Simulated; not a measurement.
# NiSe2: a single-point run

The task is a single-point run on NiSe2. The structure is shown as the input types it. The cell is built on a prototype (fluorite) and needn't be the phase found in nature.

Computed with an electronic-structure code (density functional or hybrid calculation with the settings of its input, plane waves (as first typed), unless a step's input says otherwise).

1 further run of the same task is left out (it didn't finish).

## Step 1: The structure to begin with

The structure is cubic, space group Fm-3m (No. 225). Conventional cell: a = 6.006 Å, b = 6.006 Å, c = 6.006 Å, α = 90.00°, β = 90.00°, γ = 90.00°. Ni (site symmetry m-3m) is surrounded by 8 Se at 2.60 Å. Around Se (site symmetry -43m) lie 4 Ni at 2.60 Å.

As a file:

```cif
data_structure
_symmetry_space_group_name_H-M 'Fm-3m'
_symmetry_Int_Tables_number 225
_cell_length_a 6.0057
_cell_length_b 6.0057
_cell_length_c 6.0057
_cell_angle_alpha 90.000
_cell_angle_beta 90.000
_cell_angle_gamma 90.000
_cell_volume 216.61
loop_
_atom_site_label
_atom_site_type_symbol
_atom_site_symmetry_multiplicity
_atom_site_Wyckoff_symbol
_atom_site_fract_x
_atom_site_fract_y
_atom_site_fract_z
_atom_site_occupancy
Ni1 Ni 4 a 0.00000 0.00000 0.00000 1
Se1 Se 8 c 0.25000 0.75000 0.75000 1
```

## Step 2: Input and run

input.yaml reads:

```yaml
crystal:
  lattice:
    - [0.0, 3.0028279541, 3.0028279541]
    - [3.0028279541, 0.0, 3.0028279541]
    - [3.0028279541, 3.0028279541, 0.0]
  atoms:
    - { symbol: Ni, position: [0.0, 0.0, 0.0] }
    - { symbol: Se, position: [0.25, 0.25, 0.25] }
    - { symbol: Se, position: [0.75, 0.75, 0.75] }
kpoints:
  mp_grid: { grid: [6, 6, 6] }
hamiltonian:
  xc: pbe
scf:
  occupations: { method: fermi_dirac, width: 0.02 }
  n_extra_bands: 4
  mixing: { beta: 0.005 }
  max_iter: 59
output:
  forces: true
  stress: true
  eigenvalues: true
```

Launch:

```bash
$ dft run input.yaml --threads 4 --pin off --max-ram 3686MiB --backend cpu --events-out ev --progress --plain --runs-dir out
```

What happens when this is run?

This run ends as converged. Convergence says nothing about whether the input makes sense.

In the input, scf.mixing.beta is 0.005. What could go wrong: mixing too weak. Here it converged all the same; such a setting changes the road, not the converged state.

To check: delete scf.mixing.beta (the default then holds).

Timing: of two timed runs behind this (inputs of 3 atoms), the shorter took 0.83 s of wall time and the longer 1.8 s, on 4 threads (processor not recorded). Among them: PBE single point, 0.83 s. The program was a development build.
